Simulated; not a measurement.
A sheet of GeBrCl under strain

A free-standing layer, 3 atoms in a cell of 3.944 × 3.944 Å at 120° (1T type), 3.11 Å between its outer nuclei, built from a prototype, its stability not tested in these runs. The program: PBE+D3(BJ), PAW, 420 eV, 9×9×1 mesh. It is strained by x per cent equally along both axes, atoms relaxed; y is the tensile stress along x per length. The small cell can't ripple, as a free sheet would under compression.

| x (%) | y (N/m) |
| --- | --- |
| -4.0 | ? |
| -2.0 | -0.67 |
| 0.0 | 0.00 |
| 2.0 | 0.59 |
| 4.0 | 0.99 |
| 7.0 | 1.44 |

Task: Fit y = c1 x + c2 x² to the other rows, give the stiffness, and predict the missing row.

Result: Least squares on the rows shown. y = 0.3098 x − 0.01488 x². The stiffness C11 + C12 is 100 c1 = 31 N/m. At x = -4.0 the fit asked for gives -1.48 N/m. The run gave -1.49 N/m, so the fit is 0.01 N/m too high, within the rms miss on the fitted rows (0.02 N/m). The form still works here, 22 % of the fitted range beyond its end.

An atom lies near a switch of its D3 coefficient C6 between reference coordination numbers, so the dispersion energy changes steeply there and can make or shift the minimum.

Wall-clock times with 3 atoms in the input, where recorded: PBE+D3(BJ) cell relaxation, 31 s; PBE+D3(BJ) relaxation (5 runs), 43 s to 1.9 min each. They ran on one thread (processor not recorded). This isn't a like-for-like benchmark. The program was a development build.
